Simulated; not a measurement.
Theory: DFT PBE, scalar-relativistic, plane waves, PAW. Cutoff 420 eV, Γ-centred meshes of about 0.25 Å⁻¹ or finer for metals and 0.3 Å⁻¹ for insulators (2π included), Gaussian smearing. Collinear spin where magnetic atoms keep a moment.

A search for Na₄TiO₃ relaxed 22 candidates briefly (structure types from databases with the species swapped, cells proposed by chemical analogy and random cells on Wyckoff sites, of up to 16 atoms; 1 more gave no result) and refined the best few, then tested the leader with random kicks and phonons.

The zero of energy is the elements' standard structures at the same level (O₂ as a molecule); no fitted shifts are applied.

Question: What did the search find?

Answer: Space group C2 (No. 5), monoclinic, a = 5.625 Å, b = 5.550 Å, c = 8.095 Å, β = 96.6°. Na on its first site has 2 O at 2.15–2.22 Å, 3 Na at 2.76–2.87 Å, 1 O at 3.16 Å, 2 Na at 3.27 Å and 1 Ti at 3.32 Å; Na on its second site is surrounded by 2 O at 2.38 Å, 2 O at 2.57–2.59 Å, 1 O at 2.79 Å, 2 Na at 2.83–2.87 Å, 4 Ti at 3.13–3.31 Å and 1 Na at 3.15 Å; Ti has 4 O at 1.97–2.01 Å and 10 Na at 3.13–3.32 Å; O on a site of symmetry 1 has 2 Ti at 1.97–2.01 Å, 2 Na at 2.38 Å, 1 Na at 2.59 Å and 1 Na at 2.79 Å; around O on a site of symmetry 2 lie 4 Na at 2.15–2.22 Å and 2 Na at 2.57 Å. It came from a cell proposed by chemical analogy (P4/mmm), after a further fall when its atoms were moved at random. Its energy over the elements is −1.50 eV/atom, and it has no gap on the mesh, with no moments. It still has imaginary phonons, to 26i cm⁻¹, so a distorted form should lie lower (phonons of metals hang on the k mesh). With its atoms moved at random it came back.

```
Na Ti O
1.0
     2.81248   -2.77510    0.00000
     2.81248    2.77510    0.00000
    -0.93425    0.00000    8.04062
Na Ti O
4 1 3
Direct
  0.03455 0.32767 0.89881
  0.67233 0.96545 0.10119
  0.49055 0.60809 0.69538
  0.39191 0.50945 0.30462
  0.95284 0.04716 0.50000
  0.96363 0.54709 0.53102
  0.45291 0.03637 0.46898
  0.54089 0.45911 0.00000
```

It is the lowest that this search found, not a proven ground state; larger cells weren't tried, and a mixture of other phases may lie lower. The zero gap may come from the functional, which often closes small gaps, or the cell may be a true semimetal. The runs of the search kept here took about 280 CPU minutes on Intel(R) Xeon(R) Processor @ 2.70GHz, a shared host. Some candidate types were left out of the draw beforehand, so a known form may be missing.
